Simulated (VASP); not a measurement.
# Settings for MgO: G0W0 on PBEsol

MgO, Fm-3m (no. 225), 2 atoms in the cell. PBEsol, GW; PAW potentials Mg_GW, O_GW (PBE set). VASP 6.6.1.

Wanted: quasiparticle gap at the zone centre within 0.05 eV; correction of the gap between the band edges on the mesh within 0.05 eV.

GW scheme: G0W0; Iterations: 1.

Correction of the gap between the band edges on the mesh: the quasiparticle gap less the starting one, each between the band edges on the mesh, wherever they lie.

POSCAR:
```
MgO
1.0
    0.0000000000      2.0970013927      2.0970013927
    2.0970013927      0.0000000000      2.0970013927
    2.0970013927      2.0970013927      0.0000000000
Mg O
1 1
Direct
    0.0000000000      0.0000000000      0.0000000000
    0.5000000000      0.5000000000      0.5000000000
```

The series start from Grid for exchange (PRECFOCK): Normal; Response cutoff (eV): 100; Band count (at most all that the basis holds): filled + 1.5 x plane waves under ENCUTGW; Orbital cutoff (eV): 500; k mesh: 3 3 3; Frequency points: 48; Groups of k points: 4. Each series keeps the choices made before it, and each single choice may use up half of a tolerance. Times cover all steps of a run.

## Grid for exchange (PRECFOCK)

| Grid for exchange (PRECFOCK) | Quasiparticle gap at the zone centre (eV) | Correction of the gap between the band edges on the mesh (eV) | Time (s) |
|---|---|---|---|
| Normal | 7.116 | 2.403 | 18 |
| Fast | 7.114 | 2.401 | 13 |
| Low | 7.114 | 2.401 | 13 |

## Response cutoff (eV)

| Response cutoff (eV) | Quasiparticle gap at the zone centre (eV) | Correction of the gap between the band edges on the mesh (eV) | Time (s) |
|---|---|---|---|
| 100 | 7.116 | 2.403 | 18 |
| 130 | 7.243 | 2.530 | 19 |
| 160 | 7.328 | 2.615 | 19 |
| 200 | 7.414 | 2.701 | 22 |
| 250 | 7.483 | 2.770 | 28 |
| 300 (reference) | 7.504 | 2.791 | 36 |

## Band count (at most all that the basis holds)

| Band count (at most all that the basis holds) | Quasiparticle gap at the zone centre (eV) | Correction of the gap between the band edges on the mesh (eV) | Time (s) |
|---|---|---|---|
| filled + 0.15 x plane waves under ENCUTGW | 7.194 | 2.481 | 14 |
| filled + 0.3 x plane waves under ENCUTGW | 7.314 | 2.601 | 14 |
| filled + 0.6 x plane waves under ENCUTGW | 7.412 | 2.699 | 19 |
| filled + 1.0 x plane waves under ENCUTGW | 7.446 | 2.733 | 25 |
| filled + 1.5 x plane waves under ENCUTGW | 7.483 | 2.770 | 28 |
| filled + 2.0 x plane waves under ENCUTGW (reference) | 7.481 | 2.768 | 39 |

## Orbital cutoff (eV)

| Orbital cutoff (eV) | Quasiparticle gap at the zone centre (eV) | Correction of the gap between the band edges on the mesh (eV) | Time (s) |
|---|---|---|---|
| 450 | 7.479 | 2.767 | 22 |
| 500 | 7.483 | 2.770 | 28 |
| 600 | 7.484 | 2.771 | 27 |
| 700 (reference) | 7.483 | 2.770 | 36 |

## k mesh

| k mesh | Quasiparticle gap at the zone centre (eV) | Correction of the gap between the band edges on the mesh (eV) | Time (s) |
|---|---|---|---|
| 2 2 2 | 6.847 | 2.365 | 12 |
| 3 3 3 | 7.479 | 2.767 | 22 |
| 4 4 4 | 7.604 | 2.852 | 61 |
| 6 6 6 (reference) | 7.626 | 2.865 | 368 |

## Frequency points

| Frequency points | Quasiparticle gap at the zone centre (eV) | Correction of the gap between the band edges on the mesh (eV) |
|---|---|---|
| 8 | 8.202 | 3.450 |
| 16 | 7.304 | 2.553 |
| 32 | 7.613 | 2.861 |
| 48 | 7.604 | 2.852 |
| 72 | 7.602 | 2.850 |
| 96 (reference) | 7.602 | 2.850 |

## Groups of k points

| Groups of k points | Quasiparticle gap at the zone centre (eV) | Correction of the gap between the band edges on the mesh (eV) | Time (s) |
|---|---|---|---|
| 4 | 7.613 | 2.861 | 47 |
| 2 | 7.613 | 2.861 | 42 |

## Question

The rows run from the loosest to the tightest (no order: grid for exchange, groups of k points). For each series: choose the loosest value from which every tighter one stays within half of the tolerance; where there is no order, keep the first row unless others stay within half of the tolerance and take at least 30 % less time, and then take the fastest.

## Answer

- Grid for exchange (PRECFOCK): Normal
- Response cutoff (eV): 250
- Band count (at most all that the basis holds): filled + 1.5 x plane waves under ENCUTGW
- Orbital cutoff (eV): 450
- k mesh: 4 4 4
- Frequency points: 32
- Groups of k points: 4

Also changed on the way: bands in all (NBANDS): 252.

A joint check of all choices isn't shown.

## The input

INCAR.step1:
```
SYSTEM = MgO
ALGO = Normal
EDIFF = 1E-8
ENCUT = 450
GGA = PS
ISMEAR = 0
KPAR = 4
LASPH = .True.
LCHARG = .False.
LREAL = .False.
LWAVE = .True.
NELM = 150
PREC = Accurate
SIGMA = 0.05
```

INCAR.step2, as INCAR.step1 but for:
```
- ALGO = Normal
- NELM = 150
+ ALGO = Exact
+ ISTART = 1
+ LOPTICS = .True.
+ NBANDS = 252
+ NELM = 1
```

INCAR.step3:
```
SYSTEM = MgO
ALGO = EVGW0
ENCUT = 450
ENCUTGW = 250
GGA = PS
ISMEAR = 0
ISTART = 1
KPAR = 4
LASPH = .True.
LCHARG = .False.
LREAL = .False.
LWAVE = .False.
NBANDS = 252
NBANDSGW = 8
NELMGW = 1
NOMEGA = 32
PREC = Accurate
PRECFOCK = Normal
SIGMA = 0.05
```

KPOINTS:
```
Automatic mesh
0
Gamma
  4 4 4
  0 0 0
```

Commands (each step's output is kept before the next begins):
```
cat potpaw_PBE.64/Mg_GW/POTCAR potpaw_PBE.64/O_GW/POTCAR > POTCAR
cp INCAR.step1 INCAR
mpirun -np 4 vasp_std > vasp.out
cp INCAR.step2 INCAR
mpirun -np 4 vasp_std > vasp.out
cp INCAR.step3 INCAR
mpirun -np 4 vasp_std > vasp.out
```

The chosen input took VASP 6.6.1 47 s on 4 cores (AMD EPYC 7R43 (Zen 3)), a shared host.

## An input that fails: CSHIFT = 0.001

It runs to its end, but against the unchanged starting input it is off by 2.513 eV in the quasiparticle gap at the zone centre, 2.513 eV in the correction of the gap between the band edges on the mesh.

Changes against the starting input:
```
(step 3)
+ CSHIFT = 0.001
```
